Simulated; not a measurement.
Level of theory: DFT PBE, scalar-relativistic, plane waves, PAW. All cells share a 420 eV cutoff and Γ-centred k meshes spaced at most about 0.3 Å⁻¹ (about 0.25 or finer for metals, 2π included). Spin is collinear in cells that carry moments; the others ran without spin or lost their moments.

All energies are static (0 K, no zero-point motion).

Two forms of VMoSe₄ were relaxed alike.

A. (parallel moments up to 0.9 μB)

```cif
data_structure
_symmetry_space_group_name_H-M 'P-6m2'
_symmetry_Int_Tables_number 187
_cell_length_a 3.3296
_cell_length_b 3.3296
_cell_length_c 14.6003
_cell_angle_alpha 90.000
_cell_angle_beta 90.000
_cell_angle_gamma 120.000
_cell_volume 140.18
loop_
_atom_site_label
_atom_site_type_symbol
_atom_site_symmetry_multiplicity
_atom_site_Wyckoff_symbol
_atom_site_fract_x
_atom_site_fract_y
_atom_site_fract_z
_atom_site_occupancy
V1 V 1 a 0.00000 0.00000 0.00000 1
Mo1 Mo 1 d 0.33333 0.66667 0.50000 1
Se1 Se 2 g 0.00000 0.00000 0.61410 1
Se2 Se 2 h 0.33333 0.66667 0.10962 1
```

B. (no moments)

```cif
data_structure
_symmetry_space_group_name_H-M 'P-3m1'
_symmetry_Int_Tables_number 164
_cell_length_a 3.3139
_cell_length_b 3.3139
_cell_length_c 14.2230
_cell_angle_alpha 90.000
_cell_angle_beta 90.000
_cell_angle_gamma 120.000
_cell_volume 135.27
loop_
_atom_site_label
_atom_site_type_symbol
_atom_site_symmetry_multiplicity
_atom_site_Wyckoff_symbol
_atom_site_fract_x
_atom_site_fract_y
_atom_site_fract_z
_atom_site_occupancy
V1 V 1 a 0.00000 0.00000 0.00000 1
Mo1 Mo 1 b 0.00000 0.00000 0.50000 1
Se1 Se 2 d 0.33333 0.66667 0.11139 1
Se2 Se 2 d 0.33333 0.66667 0.61985 1
```

Problem. Which would you expect to be lower, and how large is the difference?

Solution. A is lower, by 128 meV/atom. A has V and Mo ordered on 2H molybdenite sites, space group P-6m2 (No. 187), 23.4 Å³/atom and no gap on its mesh; B has space group P-3m1 (No. 164), 22.5 Å³/atom and no gap. Counting Se atoms around Mo and V (those within 1.25 times the shortest such distance or 1.15 times the sum of covalent radii), A and B both have V 6, Mo 6. Their magnetic states differ too, which can make part of the margin. Both come from invented guesses.

Weakly bound directions are ill-defined at this level, which has no dispersion term (P-6m2, P-3m1), and this can change margins and order among such cells. In P-3m1 an odd number of electrons in the primitive cell allows no gap without spin; a larger cell or a magnetic state could open one. No Hubbard U is applied to the 3d shell of V. Another magnetic order may lie lower. Cells relaxed within their symmetry can be saddle points.
